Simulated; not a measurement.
# CsI: strain and displacement

```
CELL_PARAMETERS angstrom
0.00000 3.92710 3.92710
3.92710 0.00000 3.92710
3.92710 3.92710 0.00000
ATOMIC_POSITIONS crystal
Cs 0.00000 0.00000 0.00000
I 0.50000 0.50000 0.50000
```

Atoms are numbered in the order listed.

The cell was built from the rocksalt type and relaxed in the same program, and has space group Fm-3m; it needn't be a known or the stable phase.

Spin–orbit coupling is left out, though it moves levels of the heavy atoms by tenths of an eV or more.

Method: DFT, PBE, all-electron PAW with datasets made for the crystal, scalar-relativistic.

Numerical set-up: a Γ-centred 9×9×9 k mesh, Fermi–Dirac smearing of 0.05 eV, cutoff 160 eV (chosen by the program for this cell), no spin polarisation.

The unchanged cell is at 0.00 GPa.

x, y and z are the Cartesian axes of the cell as listed; fractional coordinates follow a strain, and an engineering shear is twice the off-diagonal strain component.

Vzz stands for the principal value of largest size of the field-gradient tensor, whatever its axis.

No spin–orbit coupling: at heavy atoms the gradients can be off by tens of per cent for that reason.

One change gave: energy change +1 meV/atom; stress change (xx, yy, zz, yz, xz, xy) -0.12, -0.12, 0.28, 0.00, 0.00, 0.00 GPa, compression positive; Vzz in 10²¹ V/m²: Cs1 0 → -1.17 (η = 0.00), I2 0 → -0.59 (η = 0.00); gap on the k mesh 3.87 → 3.85 eV. Which change was it?
A. z strained by -1.5 % at fixed volume
B. xy engineering shear strain of -3 %
C. atom 2 (I) moved by (0.0462, 0.0462, 0.0462) Å

A. For xy engineering shear strain of -3 %: energy change under 1 meV/atom; stress change (xx, yy, zz, yz, xz, xy) 0.00, 0.00, 0.00, 0.00, 0.00, 0.07 GPa, compression positive; Vzz in 10²¹ V/m²: Cs1 0 → 0.48 (η = 0.94), I2 0 → -0.57 (η = 0.96); gap on the k mesh 3.87 → 3.85 eV. For atom 2 (I) moved by (0.0462, 0.0462, 0.0462) Å: energy change +1 meV/atom; stress change (xx, yy, zz, yz, xz, xy) 0.01, 0.01, 0.01, 0.00, 0.00, 0.00 GPa, compression positive; change of the force on I2 (-0.032, -0.032, -0.032) eV/Å; Vzz in 10²¹ V/m²: Cs1 0 → 0.05 (η = 0.00), I2 0 → 0.00 (η = 0.00); gap on the k mesh 3.87 → 3.87 eV.

What force constant does this one finite step give for I2 along its displacement (all its periodic images move with it)?

k = −ΔF·u/|u|² = 0.70 eV/Å², so the force pulls the atom back.

Timing: 4 timed runs behind this (inputs of 2 atoms) took 8 to 15 s of wall time each, on one thread of Arm Neoverse V2. Launch command: `dft run input.yaml --threads 1 --pin off --max-ram 2048MiB --backend cpu --events-out ev --progress --plain --runs-dir out`. The hosts were shared, so the times are rough. The program was a development build.
